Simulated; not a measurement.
These are results of DFT PBE, scalar-relativistic, plane waves, PAW, and for the lanthanide a 4f-in-core norm-conserving potential, in the program, not measurements. Settings: cutoff 690 eV, Γ-centred meshes spaced at most about 0.3 Å⁻¹, and about 0.25 Å⁻¹ or finer for metals (2π included), Gaussian smearing. No spin polarisation in the final relaxations.

All energies are static (0 K, no zero-point motion).

Two forms of Ho₂C₃ were relaxed alike.

1.

Space group P-3m1 (No. 164). a = 4.088 Å, b = 4.088 Å, c = 5.153 Å, α = 90.00°, β = 90.00°, γ = 120.00°
| atom | site | symmetry | x | y | z |
| --- | --- | --- | --- | --- | --- |
| Ho | 2d | 3m. | 0.6667 | 0.3333 | 0.2408 |
| C | 2d | 3m. | 0.6667 | 0.3333 | 0.7198 |
| C | 1a | -3m. | 0.0000 | 0.0000 | 0.0000 |

2.

Space group P4/mmm (No. 123). a = 4.731 Å, b = 4.731 Å, c = 7.772 Å, α = 90.00°, β = 90.00°, γ = 90.00°
| atom | site | symmetry | x | y | z |
| --- | --- | --- | --- | --- | --- |
| Ho | 2e | mmm. | 0.0000 | 0.5000 | 0.5000 |
| C | 2h | 4mm | 0.5000 | 0.5000 | 0.3288 |
| C | 1d | 4/mmm | 0.5000 | 0.5000 | 0.5000 |

Problem. Which would you expect to be lower, and how large is the difference?

Solution. Cell 2 is lower, by 126 meV/atom. Cell 1 has space group P-3m1 (No. 164), 14.9 Å³/atom and no gap on its mesh; cell 2 has space group P4/mmm (No. 123), 34.8 Å³/atom and no gap. Counting C atoms around Ho (those within 1.25 times the shortest such distance or 1.15 times the sum of covalent radii; a plus sign parts nearer from farther groups), cell 1 has Ho 8 and cell 2 has Ho 2+4. Cell 2 holds C–C units of three or more atoms (shortest 1.33 Å); in cell 1 the shortest C–C distance is 2.77 Å. Even the lower one lies +0.80 eV/atom against the reference forms of the elements (uncorrected), so neither is stable at this level. Both come from invented guesses. A third cell relaxed alike, in P-4m2, lies 95 meV/atom below the lower of the two.

No dispersion correction is applied, so the spacing and binding between layers, chains or molecules are poorly described (P4/mmm), and this can change margins and order among such cells. Cells relaxed within their symmetry can be saddle points.

The lanthanide is trivalent by construction, without f bands, f moments or other valences.

Cost: 3 of the runs behind this (PBE cell relaxation; inputs of 5 atoms) took 58 s to 2.3 min of wall time each, on one thread of Arm Neoverse V2. Launch command: `dft run input.yaml --threads 1 --pin off --max-ram 2560MiB --backend cpu --events-out ev --progress --plain --runs-dir out`. The hosts were shared, so the times are rough. The program was a development build.
